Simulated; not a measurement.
All numbers below come from DFT PBE, scalar-relativistic, plane waves, PAW. All cells share a 420 eV cutoff and Γ-centred k meshes spaced at most about 0.3 Å⁻¹ (2π included). No spin polarisation.

All energies are static (0 K, no zero-point motion).

Question: Order these relaxed structures of AlGaN2 by energy, lowest first, with the energy over the lowest of them.
A.

```
CELL_PARAMETERS angstrom
3.17394 0.00000 0.00000
0.00000 5.48770 0.00000
0.00000 0.00000 5.14211
ATOMIC_POSITIONS crystal
Al 0.00000 0.83426 0.50061
Al 0.00000 0.16574 0.00061
Ga 0.50000 0.33153 0.50117
Ga 0.50000 0.66848 0.00117
N 0.00000 0.15896 0.37170
N 0.50000 0.67387 0.38651
N 0.00000 0.84104 0.87170
N 0.50000 0.32613 0.88651
```

B.

```
CELL_PARAMETERS angstrom
3.16850 0.00000 0.00000
0.00000 3.16850 0.00000
0.00000 0.00000 4.46281
ATOMIC_POSITIONS crystal
Al 0.00000 0.00000 0.00000
Ga 0.50000 0.50000 0.50000
N 0.50000 0.00000 0.76173
N 0.00000 0.50000 0.23827
```

Answer: A (0 meV/atom), B (11 meV/atom). Forms: A Pmc2_1; B P-4m2. Counting N atoms around Al and Ga (those within 1.25 times the shortest such distance or 1.15 times the sum of covalent radii): A has Al 4, Ga 4; B has Al 4, Ga 4. Origin: A, invented; B, reached from a Materials Project cell, among other starts.

Cells relaxed within their symmetry can be saddle points. Some candidate types were left out of the draw beforehand, so a known form may be missing.
